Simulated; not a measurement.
# NiTe2: the cell at several levels of theory

Aim: relax NiTe2, CdCl2 type with PBE-D3(BJ) and r2SCAN+rVV10 and see how far the functionals disagree on the cell. This is a trial cell built on a prototype, not taken from a measured structure, and it needn't be the compound's ground state.

The runs shown are made with an electronic-structure code. PAW datasets, plane waves, zero pressure. Simulation only: spin-unpolarised, and no claim that this is the phase found in nature.

## Step 1: Starting point

This is the cell as the run starts from it, not yet at rest; its lengths are not the crystal's.

The symmetry is R-3m (No. 166, trigonal); a = 3.955 Å, c = 18.741 Å in the conventional setting, 28.21 Å³ an atom. Near Ni stand 6 Te at 2.79 Å; near Te stand 3 Ni at 2.79 Å.

Structure file:

```
CELL_PARAMETERS angstrom
1.97742 1.14167 6.24701
-1.97742 1.14167 6.24701
0.00000 -2.28333 6.24701
ATOMIC_POSITIONS crystal
Ni 0.00000 0.00000 0.00000
Te 0.24759 0.24759 0.24759
Te 0.75241 0.75241 0.75241
```

## Step 2: Relaxing with PBE-D3(BJ)

input.yaml

```yaml
crystal:
  lattice:
    - [1.97742313, 1.1416657764, 6.247008862]
    - [-1.97742313, 1.1416657764, 6.247008862]
    - [0.0, -2.2833315528, 6.247008862]
  atoms:
    - { symbol: Ni, position: [0.0, 0.0, 0.0] }
    - { symbol: Te, position: [0.2475853929, 0.2475853929, 0.2475853929] }
    - { symbol: Te, position: [0.7524146071, 0.7524146071, 0.7524146071] }
kpoints:
  mp_grid: { grid: [8, 8, 8] }
hamiltonian:
  xc: pbe
  dispersion: d3bj
scf:
  occupations: { method: fermi_dirac, width: 0.02 }
relax:
  f_tol: 0.005
  cell: {}
```

The run is started by

```sh
dft run input.yaml --threads 2 --pin off --max-ram 2211MiB --backend cpu --events-out ev --progress --plain --runs-dir out
```

The runs that follow: Relaxation with r2SCAN+rVV10.

What does the calculation give? Wanted: for each run, a; c; volume; space group; SCF geometries.

**Answer**, as computed:

```
       level  a (Å)   c (Å)  volume (Å³/atom)  space group  SCF geometries
  PBE-D3(BJ)  3.727  16.859            22.530         R-3m               8
r2SCAN+rVV10  3.762  17.390            23.687         R-3m               8
```

What this shows: From the start to the first minimum the volume moved by -20.1 %. The volume runs from PBE-D3(BJ) (least) to r2SCAN+rVV10 (most), a spread of 5.1 %, or 1.7 % in length if all axes shared it alike.

Wall time of the runs with 3 atoms in the input: PBE-D3(BJ) relaxation, 75 s; r2SCAN+rVV10 relaxation, 3.8 min. They ran on 2 threads (processor not recorded). The times give a sense of scale, and aren't a controlled comparison. The program was a development build.
